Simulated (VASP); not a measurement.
Crystal: CuO.

```
Cu O
1.0
     2.55255    0.00000    0.00000
     0.00000    2.55255    0.00000
     0.00000    0.00000    2.55255
Cu O
1 1
Direct
  0.00000 0.00000 0.00000
  0.50000 0.50000 0.50000
```

Measurements of this composition are mostly on another form, of space group No. 15.

Program: VASP 6.6.1. Alike in all runs: task single point; potentials or basis VASP PAW PBE potentials, release 64 (Cu, O); spin collinear, ferromagnetic start; cell as given; k mesh 7 × 7 × 7; cutoff (eV) 520; smearing gaussian 0.05 eV.

Problem. Order these runs on this cell by their pressure, lowest first.
A. level PBE+U; U Cu d U = 2 eV
B. level r2SCAN+U; U Cu d U = 7 eV; fixed moment (μB) 4
C. level r2SCAN+U; U Cu d U = 4 eV; fixed moment (μB) 0

Solution. C (8.2 GPa), A (21.1 GPa), B (115.7 GPa).

Caveats: the PAW data sets were made with another functional, which shifts forces and pressure a little (some runs); the total moment is fixed, so each spin has its own Fermi level (some runs); a cell with one magnetic atom can't hold antiferromagnetic order, which such compounds often take (some runs); the moment is held away from its start (some runs); the pressure on the cell as given is tens of GPa (some runs).

Wall times with 2 atoms in the input: PBE+U single point, 10 s; r2SCAN+U single point (2 runs), 20 to 26 s each. They ran on one MPI rank of Intel Xeon 6975P-C (Granite Rapids). Launch command: `mpirun -np 1 vasp_std > vasp.out`. Each time covers all that its run computed. The hosts were shared with other jobs, which can slow a run.
